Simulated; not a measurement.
A trial cell of BBr6, before relaxation:

```cif
data_structure
_symmetry_space_group_name_H-M 'Im-3m'
_symmetry_Int_Tables_number 229
_cell_length_a 8.2888
_cell_length_b 8.2888
_cell_length_c 8.2888
_cell_angle_alpha 90.000
_cell_angle_beta 90.000
_cell_angle_gamma 90.000
_cell_volume 569.48
loop_
_atom_site_label
_atom_site_type_symbol
_atom_site_symmetry_multiplicity
_atom_site_Wyckoff_symbol
_atom_site_fract_x
_atom_site_fract_y
_atom_site_fract_z
_atom_site_occupancy
B1 B 2 a 0.00000 0.00000 0.00000 1
Br1 Br 12 e 0.29155 0.00000 0.00000 1
```

The calculation used DFT PBE, scalar-relativistic, plane waves, PAW. Cutoff 420 eV, Gaussian smearing, Γ-centred meshes. Cell and atoms relax first on a coarse mesh and then on a finer one. In between, the cell is made exact in the group found at 0.06 Å. In metals the finer mesh still leaves noise of several meV/atom or more. The steps can't lower the symmetry of their start. No spin polarisation.

A guess keeps its type if space group and coordination stay and the shape of the cell changes little (axis ratios within about 15 %, angles within 6°); the volume may change.

Task: Does this structure survive the relaxation?

Result: It keeps its type. The symmetry stays Im-3m (No. 229). The volume per atom shrinks by 3.4 %, from 40.7 to 39.3 Å³. The shortest distance goes from 2.42 Å (B–Br) to 2.24 Å (B–Br). Counting neighbours within 15 % of an atom's shortest distance, the start has B 6, Br 1 and the end B 6, Br 1.

Energies over the elements count from the elements' standard structures at the same level, with no fitted energy shifts. The references include crystalline Br.

Task: At what energy does it end?

Result: +0.36 eV/atom. A positive value: parting into the elements would lower its energy.

The last run used an 8×8×8 mesh for its 7-atom cell and Gaussian smearing of 0.10 eV. Weakly bound directions are ill-defined at this level, which has no dispersion term. An odd number of electrons in the primitive cell allows no gap without spin; a larger cell or a magnetic state could open one. The cell is a metal run without spin; a magnetic state may lie lower. The reference form of Br is held partly by dispersion forces, which this level lacks. Symmetry constrained the relaxation, so the result can be a saddle point.

Wall time of the runs with 7 atoms in the input, where recorded: PBE single point, 2 s; PBE cell relaxation (2 runs), 13 to 27 s each. They ran on one thread of AMD EPYC 9R14 (Zen 4). Launch command: `dft run input.yaml --threads 1 --pin off --max-ram 2048MiB --backend cpu --events-out ev --progress --plain --runs-dir out`. This isn't a like-for-like benchmark. The hosts were shared, and the program was a development build.
